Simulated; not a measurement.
## Molecular dynamics of CmSi in the FeB-type structure

Method: PBE, scalar-relativistic; collinear spin; PAW, 420 eV, 2×2×3 k-mesh, Gaussian smearing of 0.05 eV. The datasets are the program's generated set soft_2.

The compound is reported in the structure type of the start.

A 1×2×1 supercell of the relaxed crystal (16 atoms) starts from its ideal positions with Maxwell–Boltzmann velocities for 900 K; NVE (no thermostat), time step 2.0 fs.

```xyz
16
Lattice="8.018 0.000 0.000 0.000 7.868 0.000 0.000 0.000 5.774" Properties=species:S:1:pos:R:3 pbc="T T T"
Cm    6.575    0.983    0.671
Cm    2.567    0.983    2.216
Cm    1.442    2.950    5.103
Cm    5.451    2.950    3.558
Si    7.739    0.983    3.601
Si    3.730    0.983    5.060
Si    0.279    2.950    2.173
Si    4.288    2.950    0.714
Cm    6.575    4.917    0.671
Cm    2.567    4.917    2.216
Cm    1.442    6.884    5.103
Cm    5.451    6.884    3.558
Si    7.739    4.917    3.601
Si    3.730    4.917    5.060
Si    0.279    6.884    2.173
Si    4.288    6.884    0.714
```

Starting moments (μB, in the order of the atoms): 7.48, 7.48, 7.48, 7.48, 0.0, 0.0, 0.0, 0.0, 7.48, 7.48, 7.48, 7.48, 0.0, 0.0, 0.0, 0.0.

Q: How do temperature, potential energy and pressure develop over the first steps?

A: Kinetic energy flows into the lattice: the temperature goes from 900 K to a minimum of 358 K at 38 fs and stands at 490 K after 80 fs, with the potential energy 50 meV/atom over the start. All atoms start at the bottom of their wells, so equipartition hands about half of the kinetic energy to the potential: the mean over the second half of the steps is 467 K against 450 K for an even split. The run is far too short for thermal averages. The temperature counts 3N − 3 degrees of freedom, and the pressure holds the kinetic part.

```
t (fs)  T (K)  E_pot − E_pot(0) (meV/atom)  P (GPa)  rms shift (Å)  drift of the conserved energy (meV/atom)
   0.0    900                          0.0    -0.16          0.000                                      0.00
   4.0    891                          1.1    -0.12          0.026                                      0.00
   8.0    852                          5.9    -0.02          0.051                                      0.00
  12.0    786                         13.9     0.12          0.076                                      0.02
  16.0    701                         24.2     0.30          0.098                                      0.04
  20.0    607                         35.5     0.49          0.118                                      0.06
  24.0    518                         46.4     0.66          0.134                                      0.08
  28.0    443                         55.5     0.79          0.147                                      0.10
  32.0    390                         61.9     0.88          0.157                                      0.10
  36.0    363                         65.2     0.91          0.163                                      0.10
  40.0    359                         65.6     0.89          0.166                                      0.09
  44.0    376                         63.6     0.83          0.167                                      0.08
  48.0    405                         60.1     0.75          0.164                                      0.06
  52.0    439                         55.9     0.66          0.161                                      0.05
  56.0    472                         51.9     0.55          0.156                                      0.04
  60.0    499                         48.6     0.45          0.152                                      0.04
  64.0    518                         46.4     0.35          0.149                                      0.03
  68.0    526                         45.4     0.28          0.147                                      0.03
  72.0    523                         45.7     0.21          0.147                                      0.04
  76.0    510                         47.2     0.15          0.149                                      0.04
  80.0    490                         49.8     0.10          0.154                                      0.04
```

Q: At t = 48.0 fs the atoms stand as follows. Give the forces (eV/Å).
```xyz
16
Lattice="8.018 0.000 0.000 0.000 7.868 0.000 0.000 0.000 5.774" Properties=species:S:1:pos:R:3 pbc="T T T"
Cm    6.563    1.100    0.601
Cm    2.677    0.878    2.308
Cm    1.392    2.902    5.183
Cm    5.385    3.054    3.455
Si    7.642    0.976    3.811
Si    3.821    1.020    4.969
Si    0.049    2.812    2.242
Si    4.175    2.852    0.699
Cm    6.543    4.926    0.723
Cm    2.599    4.948    2.131
Cm    1.386    6.870    5.140
Cm    5.584    6.823    3.561
Si    7.757    4.864    3.454
Si    3.628    4.836    5.090
Si    0.276    6.942    2.306
Si    4.196    6.911    0.466
```

A: 
```tsv
atom	Fx	Fy	Fz
Cm1	-0.54	-0.98	0.83
Cm2	-0.71	0.27	-0.65
Cm3	-0.14	0.12	-0.37
Cm4	-0.01	-0.43	0.65
Si5	0.44	0.21	-1.05
Si6	-0.40	-0.09	0.23
Si7	1.35	0.42	-0.02
Si8	0.32	0.51	-0.08
Cm9	-0.10	0.01	-0.41
Cm10	-0.43	-0.13	0.38
Cm11	0.00	-0.06	-0.17
Cm12	-0.95	0.05	-0.12
Si13	0.27	0.09	0.81
Si14	0.44	0.27	-0.36
Si15	-0.03	-0.04	-0.56
Si16	0.49	-0.22	0.89
```

It took roughly 60 core-minutes on a shared host.

Without a U the 5f levels of Cm lie too near the Fermi level, so their share of the states there, and what hangs on it, is overstated. No spin–orbit coupling, a notable omission for heavy elements. The k-mesh is coarse, so small energy differences aren't converged.
